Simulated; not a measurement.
CrF2:

```
Cr F
1.0
     2.67945    1.64417    3.78231
     2.67945   -1.64417    3.78231
     5.36418    0.00000    0.00000
Cr F
2 4
Direct
  0.00000 0.00000 0.00000
  0.50000 0.50000 0.50000
  0.14445 0.14445 0.54345
  0.64445 0.64445 0.04345
  0.35555 0.35555 0.95655
  0.85555 0.85555 0.45655
```

The cell comes from a database or a generator and needn't be the stable form of this composition.

The cell isn't the ideal one: another cell of the same crystal, with 6 atoms.

Base run:

| Item | Value |
| --- | --- |
| Program | unnamed code |
| Functional | PBEsol |
| Potentials or basis | built-in PAW |
| Cutoff | 420 eV (not typed: the program's choice for these potentials) |
| k mesh | 6 × 6 × 4 |
| Occupations | gaussian, width 0.05 eV |
| Spin | collinear spin, ferrimagnetic start |
| Starting moments | [3.0, -1.5, 0.0, 0.0, 0.0, 0.0] μB |
| Hubbard terms | Cr d U = 7 eV |

Its results: band gap on the k mesh 3.30 eV; pressure 7.3 GPa; net moment 0.00 μB per cell; site moments Cr +3.13, -3.13; F -0.02, +0.02 μB; largest force 1.254 eV/Å.

The run is repeated on the same cell with these changes: functional from PBEsol to PBE; hubbard terms from Cr d U = 7 eV to Cr d U = 2 eV. What comes out?

Band gap on the k mesh 1.07 eV; pressure 8.6 GPa; net moment 0.00 μB per cell; site moments Cr +3.12, -3.12; F -0.02, +0.02 μB; largest force 1.346 eV/Å.

Several settings changed at once, so the effect can't be laid on one alone.

Caveats: the magnetic or orbital state may not be the lowest; forces of over 1 eV/Å show positions far from the minimum, so gaps and moduli don't describe the material at rest; the PAW data sets come from PBE, with cores solved anew for the run's functional, which leaves a small shift of forces and pressure (some runs).

A k mesh can miss the band edges.

Wall times with 6 atoms in the input: PBE+U single point, 17 s; PBEsol+U single point, 59 s. They ran on 2 threads of Arm Neoverse V2. Launch command: `dft run input.yaml --threads 2 --pin off --max-ram 5632MiB --backend cpu --events-out ev --progress --plain --runs-dir out`. The times give a sense of scale, and aren't a controlled comparison. The hosts were shared, and the program was a development build.
